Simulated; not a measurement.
input.yaml

```yaml
crystal:
  lattice:
    - [-1.6533592789, 1.6533592789, 1.6533592789]
    - [1.6533592789, -1.6533592789, 1.6533592789]
    - [1.6533592789, 1.6533592789, -1.6533592789]
  atoms:
    - { symbol: Ta, position: [0.0, 0.0, 0.0] }
hamiltonian:
  xc: r2scan
  pseudopotentials:
    kind: paw
    paw:
      Ta: "pseudopotentials/Ta.paw"
basis:
  ecutwfc: 500
  fft_grid_basis: typed
kpoints:
  mp_grid: { grid: [13, 13, 13], shift: [0, 0, 0] }
magnetization:
  spin_polarized: false
scf:
  occupations: { method: methfessel_paxton, width: 0.1 }
  lower_state_search: "off"
output:
  stress: true
```

and its output:

```
Engine: dft, aarch64-unknown-linux-gnu
Pseudopotentials: kind: paw
Pseudopotential: Ta, paw, valence charge 13, recommended cutoff 500 eV (meta_gga) 
Functional definition: r2SCAN
  parameter k0 = 0.174
  parameter k1 = 0.065
  parameter a1 = 4.9479
  exchange = r2scan_x(k0 = k0, k1 = k1, a1 = a1)
  correlation = r2scan_c
Crystal: 1 atoms, lattice volume = 18.078 Å³
Basis set: ecut = 500 eV, 459 PW (Γ), exchange–correlation on 96×96×96 points (64 copies of the dense FFT grid, shifted against one another)
Bands: 11, of which v1, the nominal top of the filled ones, is band 7 counted from 1 (6 counted from 0)
Symmetry: 48 space group operations
Space group: Im-3m (ITA 229), of the structure as read, at distance tolerance 2.6e-5 Å
k-points: 84 of 2197
Non-local potential: Ta, projectors of the file, l = 0: 3, l = 1: 2, l = 2: 2, l = 3: 1
PAW form: soft (Blöchl's): semilocal exchange-correlation on the pseudo side does not see the compensation charge
PAW frozen core: Ta, regenerated for the run's functional (the file was generated under x = pbe(κ = 0.804, μ = 0.2195149727645171), c = pbe(β = 0.06672455060314922))
PAW one-centre angular grid: Ta, 590 points (default); XC on 160 Gauss nodes
Initial density: superposition of atomic densities (neutral atoms: chi_scale 0, normalization atom), corrected by the library's trained network
Initial wavefunctions: pseudopotential atomic-orbital guess
Functional: x = r2scan, c = r2scan; τ floored in thin density (d = 2e-4 eV/Å³)
SCF iter   1: F=—  HF=-9944.302247 eV  |F-HF|=—  |Δ(HF+E_count)|=         —  Δρ=6.10e-3  dr2=1.64e-3  dr2_τ=1.54e-2  ethr=1.77e-3  ⟨swp⟩=5.5  Hψ=5528  notcnv=0
SCF iter   2: F=—  HF=-9944.319721 eV  |F-HF|=—  |Δ(HF+E_count)|=   1.75e-2  S|Δr|=    0.00e0  Δρ=3.56e-3  dr2=6.44e-4  dr2_τ=2.39e-4  ethr=1.26e-5  ⟨swp⟩=2.1  Hψ=2151  notcnv=0  defer=5
SCF iter   3: F=—  HF=-9944.320498 eV  |F-HF|=—  |Δ(HF+E_count)|=   7.77e-4  S|Δr|=    0.00e0  Δρ=3.88e-4  dr2=1.83e-5  dr2_τ=1.31e-5  ethr=4.95e-6  ⟨swp⟩=2.0  Hψ=1315  notcnv=0  defer=5
SCF iter   4: F=—  HF=-9944.320506 eV  |F-HF|=—  |Δ(HF+E_count)|=   8.60e-6  S|Δr|=    0.00e0  Δρ=1.49e-4  dr2=1.62e-6  dr2_τ=8.15e-7  ethr=1.40e-7  ⟨swp⟩=2.4  Hψ=1322  notcnv=0  defer=5
SCF iter   5: F=—  HF=-9944.320507 eV  |F-HF|=—  |Δ(HF+E_count)|=   6.60e-7  S|Δr|=    0.00e0  Δρ=9.76e-5  dr2=6.74e-7  dr2_τ=2.83e-7  ethr=1.24e-8  ⟨swp⟩=1.0  Hψ=897  notcnv=0  defer=5
SCF iter   6: F=-9944.320507 eV  HF=-9944.320507 eV  |F-HF|=2.65e-9  |Δ(HF+E_count)|=   3.33e-7  S|Δr|=    0.00e0  Δρ=8.70e-6  dr2=5.66e-9  dr2_τ=5.28e-9  ethr=7.69e-10  ⟨swp⟩=2.8  Hψ=3416  notcnv=0
SCF 1 converged in 6 iterations: F = -9944.320507 eV  dr2 = 5.66e-9
SCF converged after 6 iterations
Stability not checked: this state was not tested for a lower state beside it, because cold or Methfessel-Paxton smearing, or corrected tetrahedra, fill the levels in a way that the test cannot read (fill_not_monotonic; see scf.lower_state_search)
Free energy (F): -9944.320507 eV
Harris-Foulkes:  -9944.320507 eV  (|F-HF|=2.65e-9)
Internal energy: -9944.321426 eV  (E = F + TS)
E sigma→0 (E₀):  -9944.320737 eV
Entropy (-TS):   0.000918 eV (0.918 meV/atom)
Fermi energy:    18.383274 eV
--- Per-component energies (eV) ---
  E_band       = -117.551842
  E_kinetic    = 366.870332
  E_local      = -549.671777  (includes V_loc(G=0)·N_el)
  E_nonlocal   = 14.945045
  E_hartree    = 190.789816
  E_xc         = -204.387618
  E_vxc        = -222.024951  (∫ρ·V_xc dr)
  E_paw        = -8422.985800  (= ΣΔE_a)
  E_vpaw       = -120.463609  (= ΣTr[D̂ρ^β])
  E_aug_tail   = 0.000086  (compensation charges beyond the density's cutoff)
  E_vtau       = 11.213998  (kinetic-family band-sum trace: ∫τ·v_τ [+ j·A + Jᵃ·Aᵃ] dr)
  E_ewald      = -1339.125227
  E_core_change = -0.756280  (= ΣΔE_core)
  E_smearing   = 0.000918  (= −TS)
  E_closure    = -0.000000  (closes the sum)
  Σ components = -9944.320507   (vs F -9944.320507, Δ=0.00e0)
--- Stress (GPa, compression-positive) ---
        0.075669       0.000000      -0.000000
        0.000000       0.075669      -0.000000
        0.000000       0.000000       0.075669
  P = ⅓ Tr σ = 0.0757 GPa (0.757 kbar)
```

Launched by

```sh
dft run input.yaml --threads 2 --pin off --max-ram 5120MiB --backend cpu --events-out ev --progress --plain --runs-dir out
```

On 2 threads of Arm Neoverse N1 (shared host) this took about 2.3 s of wall time and 4.2 s of CPU time, with 0.33 GiB at the peak.
